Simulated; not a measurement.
All numbers below come from DFT PBE, scalar-relativistic, plane waves, PAW. All cells share a 420 eV cutoff and Γ-centred k meshes spaced at most about 0.3 Å⁻¹ (2π included). No spin polarisation.

Temperature and zero-point effects are left out.

Two relaxed structures of ScAl₂N₃:

A.

```
CELL_PARAMETERS angstrom
3.21569 0.00000 0.00000
-1.60785 2.78487 0.00000
0.00000 0.00000 8.00225
ATOMIC_POSITIONS crystal
Sc 0.00000 0.00000 0.99963
Al 0.33333 0.66667 0.65857
Al 0.66667 0.33333 0.34427
N 0.33333 0.66667 0.89640
N 0.66667 0.33333 0.58328
N 0.00000 0.00000 0.26785
```

B.

```
CELL_PARAMETERS angstrom
-1.48674 2.16249 4.45927
1.48674 -2.16249 4.45927
1.48674 2.16249 -4.45927
ATOMIC_POSITIONS crystal
Sc 0.00000 0.00000 0.00000
Al 0.66804 0.66804 0.00000
Al 0.33197 0.33197 0.00000
N 0.82048 0.32048 0.50000
N 0.17952 0.67952 0.50000
N 0.50000 0.00000 0.50000
```

**Question.** Which would you expect to be lower, and how large is the difference?

**Answer.** A is lower, by 16 meV/atom. A has Sc and Al ordered on zinc blende sites, space group P3m1 (No. 156), 11.9 Å³/atom and a gap of 2.94 eV on its mesh; B has Sc and Al ordered on rock salt sites, space group Immm (No. 71), 9.6 Å³/atom and a gap of 1.39 eV. Counting N atoms around Al and Sc (those within 1.25 times the shortest such distance or 1.15 times the sum of covalent radii, 1.27 where that leaves under three), A has Sc 4, Al 4 and B has Sc 6, Al 6. The lower one is the more open, so pressure narrows the difference. In A, Sc is surrounded by 4 N at 2.03–2.15 Å; around Al on its first site lie 4 N at 1.90–1.95 Å; N on its first site has 1 Al at 1.90 Å and 3 Sc at 2.03 Å; 3 more sites not described. In B, around Sc lie 6 N at 2.16–2.18 Å, 10 Al at 2.96–3.02 Å and 2 Sc at 2.97 Å; Al has 6 N at 2.01–2.16 Å, 5 Sc at 2.96–3.02 Å and 7 Al at 2.97–3.00 Å; N on a site of symmetry mm2 is surrounded by 2 Al at 2.01 Å, 2 Al at 2.16 Å and 2 Sc at 2.18 Å; 1 more site not described. Both come from invented guesses. The lowest form computed isn't among them: it has Sc and Al ordered on wurtzite sites, space group Cmc2_1 (No. 36), 11.7 Å³/atom and lies 96 meV/atom below the best shown.

Kohn–Sham gaps at this level usually fall short of measured ones. Cells relaxed within their symmetry can be saddle points. Some structure types and database cells were kept out of the candidates from the start, so a known form may be missing.
